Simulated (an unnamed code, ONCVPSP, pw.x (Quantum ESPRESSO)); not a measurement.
## What a changed setting does to a pw.x run (sc W)

Potential: optimised norm-conserving Vanderbilt (ONCV), ONCVPSP 4.0.1, PBE; core [Kr] 4d10 4f14, reference 5s2 5p6 5d4 6s0.5; waves: 5s+6s: rc 1.60 bohr, ncon 4, nbas 8, qcut 7 1/bohr, 2 projectors; 5p: rc 1.65 bohr, ncon 4, nbas 8, qcut 10.6 1/bohr, 2 projectors, debl 3.6 Ha; 5d: rc 2.15 bohr, ncon 3, nbas 7, qcut 6.1 1/bohr, 2 projectors, debl 1.4 Ha; local part: polynomial inside 1.50 bohr (lpopt 5, dvloc0 2 Ha); core correction: Teter function, fcfact 2, rcfact 1.65.

The reference run (k-mesh 12³, cutoffs 85/340 Ry, Fermi–Dirac 0.01 Ry, mixing_beta 0.4, conv_thr 1e-9, no spin) gives -4.88 GPa at 18.539 Å³/atom, where all-electron LAPW gives -2.09 GPa. This run, with its own iteration cap, changes electron_maxstep to 4, a wrong or extreme entry chosen on purpose.

```
&control
  calculation='scf', prefix='x', pseudo_dir='./', outdir='./tmp', tstress=.true., disk_io='none'
/
&system
  ibrav=0, nat=1, ntyp=1, ecutwfc=85, ecutrho=340, nbnd=15,
  occupations='smearing', smearing='fd', degauss=0.01
/
&electrons
  conv_thr=1e-09, mixing_beta=0.4, electron_maxstep=4
/
ATOMIC_SPECIES
W 1.0 W.UPF
CELL_PARAMETERS angstrom
  2.64664343 0.00000000 0.00000000
  0.00000000 2.64664343 0.00000000
  0.00000000 0.00000000 2.64664343
ATOMIC_POSITIONS crystal
W 0.0000 0.0000 0.0000
K_POINTS automatic
12 12 12 0 0 0
```

```bash
pw.x < W.scf.in > W.scf.out
```

**Question.** How does the run end?

**Answer.** It does not reach self-consistency within its iteration cap.

```
Message from routine setup:
     using ibrav=0 with symmetry is DISCOURAGED, use correct ibrav instead
     lattice parameter (alat)  =       5.0014  a.u.
     unit-cell volume          =     125.1074 (a.u.)^3
     number of electrons       =        14.00
     number of Kohn-Sham states=           15
     kinetic-energy cutoff     =      85.0000  Ry
     charge density cutoff     =     340.0000  Ry
     scf convergence threshold =      1.0E-09
     Exchange-correlation= PBE
     number of k points=    84  Fermi-Dirac smearing, width (Ry)=  0.0100
     iteration #  1     ecut=    85.00 Ry     beta= 0.40
     total energy              =    -145.06951963 Ry
     estimated scf accuracy    <       1.72321527 Ry
     iteration #  2     ecut=    85.00 Ry     beta= 0.40
     total energy              =    -145.11110969 Ry
     estimated scf accuracy    <       0.17443457 Ry
     iteration #  3     ecut=    85.00 Ry     beta= 0.40
     total energy              =    -145.15243119 Ry
     estimated scf accuracy    <       0.00254219 Ry
     iteration #  4     ecut=    85.00 Ry     beta= 0.40
     total energy              =    -145.15265041 Ry
     estimated scf accuracy    <       0.00088164 Ry
     convergence NOT achieved after   4 iterations: stopping
     Message from routine punch:
     Nothing written, as per user request (disk_io='none')
```

The run took about 6.5 s on one core of a shared host (AMD EPYC 9R14, 192 threads, 1480 GiB, load 47).

Quantum ESPRESSO was version 7.5.
